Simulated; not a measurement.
**Calculated ¹¹⁹Sn Mössbauer parameters for BAs with Sn replacing As**

Cell: a supercell of BAs (zinc blende type, F-43m) built from a COD entry, with the ions relaxed around the defect (PBE).

Space group F-43m (No. 216); a = 14.3310 Å.

```csv
site,Wyckoff,site symmetry,x,y,z
B1,16e,.3m,0.4119,0.0881,0.4119
B3,24g,2.mm,0.7500,0.0825,0.7500
B5,48h,..m,0.7496,0.9167,0.5833
B14,4d,-43m,0.7500,0.7500,0.7500
B18,16e,.3m,0.0834,0.5834,0.9166
Sn,4a,-43m,0.5000,0.0000,0.5000
As29,48h,..m,0.6672,0.0012,0.6672
As32,16e,.3m,0.8334,0.8334,0.6666
As36,16e,.3m,0.1668,0.6668,0.8332
As42,24f,2.mm,0.0000,0.6668,0.0000
```

One atom of each set is listed; the run and its k-mesh use a cell of 54 atoms with edges of 10.13, 10.13, 10.13 Å.

Level of theory: DFT, r2SCAN, plane waves and PAW, scalar-relativistic, 500 eV cutoff, Γ-centred 2×2×2 k-points, Fermi–Dirac smearing 0.01 eV, cell charge -1.

Isomer shifts (against SnO₂) follow from the electron density at the nucleus, δ = α(ρ − ρ₀), with α = 0.093 mm s⁻¹ a₀³ and ρ₀ = 183072.84 a₀⁻³ from a line fitted to 8 measured compounds at this level of theory (rms miss 0.14 mm/s). ΔE_Q = ½eQV_zz(1 + η²/3)^½ with Q = -0.132 b for the 23.9 keV state.

Question: Where do the absorption lines lie?

Answer: Sn (1 atom a cell): δ = 1.47, |ΔE_Q| = 0.00 mm/s, a single line at 1.47 mm/s.

The defect repeats with the cell of 54 atoms, so it feels its images: sites between two images don't show the values beside a lone defect, and zeros or small values of η there can come from the images' arrangement. The relaxation keeps the site symmetry -43m of the start, so the impurity can't leave its site; a start off the site could end lower. A uniform background compensates the cell's charge.

The run behind this (54 atoms in its input) needed 31 s of wall time on 4 threads of Intel Xeon Platinum 8488C (Sapphire Rapids), with a peak memory of 5.1 GiB. Command: `dft run input.yaml --threads 4 --pin off --max-ram 8192MiB --backend cpu --events-out ev --progress --plain --runs-dir out`. The host was shared, so the time is rough. The program was a development build.
